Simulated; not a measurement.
The cell of MgPd is invented: ErS type (Fm-3m) distorted into a subgroup (P4/nmm, No. 129) (largest shift (Å) 0.20). Its size is a rough estimate.

```
Mg Pd
1.0
     4.69460    0.00000    0.00000
     0.00000    4.69460    0.00000
     0.00000    0.00000    4.82640
Mg Pd
4 4
Direct
  0.00000 0.50000 0.03451
  0.50000 0.00000 0.96549
  0.50000 0.50000 0.50000
  0.00000 0.00000 0.50000
  0.50000 0.00000 0.54221
  0.00000 0.50000 0.45779
  0.00000 0.00000 0.00000
  0.50000 0.50000 0.00000
```

Computed with an electronic-structure code, DFT PBE, scalar-relativistic, plane waves, PAW. Cutoff 420 eV, Gaussian smearing, Γ-centred meshes. Cell and atoms relax first on a coarse mesh and then on a finer one. In between, the cell is made exact in the group found at 0.06 Å. In metals the finer mesh still leaves noise of several meV/atom or more. The steps can't lower the symmetry of their start. No spin polarisation in the relaxation; trial moments died out in a coarse test.

A guess keeps its type if space group and coordination stay and the shape of the cell changes little (axis ratios within about 15 %, angles within 6°); the volume may change.

Problem. Does it keep its structure type, or change into something else?

Solution. It doesn't keep its type. The symmetry stays P4/nmm (No. 129). The volume per atom grows by 27.1 %, from 13.3 to 16.9 Å³. The shortest distance goes from 2.04 Å (Mg–Pd) to 2.66 Å (Mg–Pd). The ratio c/a of the conventional cell changes by a factor of 1.18. Counting neighbours within 15 % of an atom's shortest distance, the start has Mg 1/6, Pd 1/6 and the end Mg 10, Pd 10. In detail, at the end Mg on a site of symmetry 4mm is surrounded by 5 Pd at 2.66–2.80 Å, 4 Mg at 2.99 Å, 1 Pd at 3.03 Å and 4 Pd at 3.45 Å; Mg on a site of symmetry -4m2 has 4 Pd at 2.71 Å, 2 Pd at 2.92 Å, 4 Mg at 2.99 Å and 4 Mg at 3.41 Å; around Pd on a site of symmetry 4mm lie 5 Mg at 2.71–2.80 Å, 4 Pd at 2.93 Å, 1 Mg at 3.03 Å and 4 Mg at 3.45 Å; 1 more site not described.

```xyz
8
Lattice="4.8164 0.0000 0.0000 0.0000 4.8164 0.0000 0.0000 0.0000 5.8302" Properties=species:S:1:pos:R:3 pbc="T T T"
Mg    0.0000    2.4082    4.6911
Mg    2.4082    0.0000    1.1391
Mg    2.4082    2.4082    2.9151
Mg    0.0000    0.0000    2.9151
Pd    2.4082    0.0000    4.1669
Pd    0.0000    2.4082    1.6633
Pd    0.0000    0.0000    0.0000
Pd    2.4082    2.4082    0.0000
```

The last run used an 8×8×6 mesh (in the run's order of axes) for its 8-atom cell and Gaussian smearing of 0.10 eV. Symmetry constrained the relaxation, so the result can be a saddle point.

In counts of neighbours, a slash parts the counts of unlike sites.

Wall time of the runs with 8 atoms in the input, where recorded: PBE single point (2 runs), 5.5 to 33 s each; PBE cell relaxation (2 runs), 1.9 to 2.4 min each. They ran on one thread of Arm Neoverse V2. Launch command: `dft run input.yaml --threads 1 --pin off --max-ram 2560MiB --backend cpu --events-out ev --progress --plain --runs-dir out`. The times give a sense of scale, and aren't a controlled comparison. The hosts were shared, so the times are rough. The program was a development build.
